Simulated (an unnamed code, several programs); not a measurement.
An ordered 4-atom cell of MgZnO₂ on the wurtzite lattice (P3m1), relaxed with r2SCAN in the unnamed code (plane waves, PAW): space group P3m1 (No. 156), trigonal; conventional cell a = 3.261 Å, c = 5.129 Å, 11.81 Å³ an atom. Mg has 4 O at 1.96–1.98 Å; Zn has 4 O at 1.98 Å; O has 3 Zn at 1.98 Å and 1 Mg at 1.98 Å; O has 3 Mg at 1.96 Å and 1 Zn at 1.98 Å. The cell was then scaled with its shape and fractional coordinates held, which makes it stiffer than a relaxed compression. The structure was generated, not taken from experiment, and needn't be the ground state; spin polarisation is off.

```csv
V (Å³/atom),E (meV/atom)
11.098,20.40
11.807,0.00
12.161,4.34
12.515,16.51
```

Question: Pass a cubic E = c₀ + c₁u + c₂u² + c₃u³, with u = V − 11.895 Å³, through these points.

Answer: c₀ = 0.27, c₁ = +6.247, c₂ = 35.386, c₃ = -5.1940 (meV and Å³).

Question: Where is the minimum, and what bulk modulus follows?

Answer: dE/du = 0 at u = -0.087, so V₀ = 11.81 Å³. B = V₀ d²E/dV² = 11.81 × (2c₂ + 6c₃u) = 11.81 × 73.471 = 868 meV/Å³, and 1 meV/Å³ is 0.16022 GPa: 139 GPa. A third-order Birch-Murnaghan fit to all five points gives 11.81 Å³ and 138 GPa.

Question: Predict the energy and the pressure at the withheld volume, 11.453 Å³.

Answer: With u = -0.442: E ≈ 4.87 meV and P = −dE/dV ≈ +4.50 GPa. The run gives 4.84 meV and, from its stress, +4.49 GPa.

Run times: 5 of the runs behind this (r2SCAN single point; inputs of 4 atoms) took 5.2 to 5.8 s of wall time each (median 5.4 s), on 2 threads of Arm Neoverse V2. Launch command: `dft run input.yaml --threads 2 --pin off --max-ram 2764MiB --backend cpu --events-out ev --progress --plain --runs-dir out`. The hosts were shared, so the times are rough. The unnamed code was a development build.
